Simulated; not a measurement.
Method: DFT PBE, scalar-relativistic, plane waves, PAW. All cells share a 420 eV cutoff and Γ-centred k meshes spaced at most about 0.3 Å⁻¹ (about 0.25 or finer for metals, 2π included). No spin polarisation.

These are static total energies at zero pressure.

Question: Order these relaxed structures of Tl₂H by energy, lowest first, with the energy over the lowest of them.
1.

```
Tl H
1.0
     0.00000    5.19111    5.19111
     5.19111    0.00000    5.19111
     5.19111    5.19111    0.00000
Tl H
4 2
Direct
  0.62500 0.62500 0.62500
  0.12500 0.62500 0.62500
  0.62500 0.62500 0.12500
  0.62500 0.12500 0.62500
  0.50000 0.50000 0.50000
  0.75000 0.75000 0.75000
```

2.

```
Tl H
1.0
     1.78630    1.03132    6.52650
    -1.78630    1.03132    6.52650
     0.00000   -2.06264    6.52650
Tl H
2 1
Direct
  0.74548 0.74548 0.74548
  0.56236 0.56236 0.56236
  0.02546 0.02546 0.02546
```

3.

```
Tl H
1.0
     1.77688    1.02588    6.46128
    -1.77688    1.02588    6.46128
     0.00000   -2.05177    6.46128
Tl H
2 1
Cartesian
  0.0000 0.0000 4.8905
  0.0000 0.0000 14.4933
  0.0000 0.0000 0.0000
```

Answer: 3 (0 meV/atom), 2 (32 meV/atom), 1 (412 meV/atom). Forms: cell 3 anti-cadmium chloride type, R-3m; cell 2 R3m; cell 1 anti-beta-cristobalite type, Fd-3m. Counting H atoms around Tl (those within 1.25 times the shortest such distance or 1.15 times the sum of covalent radii, 1.27 where that leaves under three; the shortest distance is added where it exceeds 1.18 times the sum of covalent radii; a slash parts the counts of unlike sites): cell 3 has Tl 3 from 2.6 Å; cell 2 has Tl 3/3 from 3.3 Å; cell 1 has Tl 2. All come from invented guesses. Even the lowest of the cells shown lies +0.27 eV/atom against the elements.

No dispersion correction is applied, so the spacing and binding between layers, chains or molecules are poorly described (R-3m), and this can change margins and order among such cells. These runs have no spin–orbit coupling, which can matter for Tl. With hydrogen, zero-point motion can shift such differences by 10 meV/atom or more. Cells relaxed within their symmetry can be saddle points. Some candidate types were left out of the draw beforehand, so a known form may be missing.
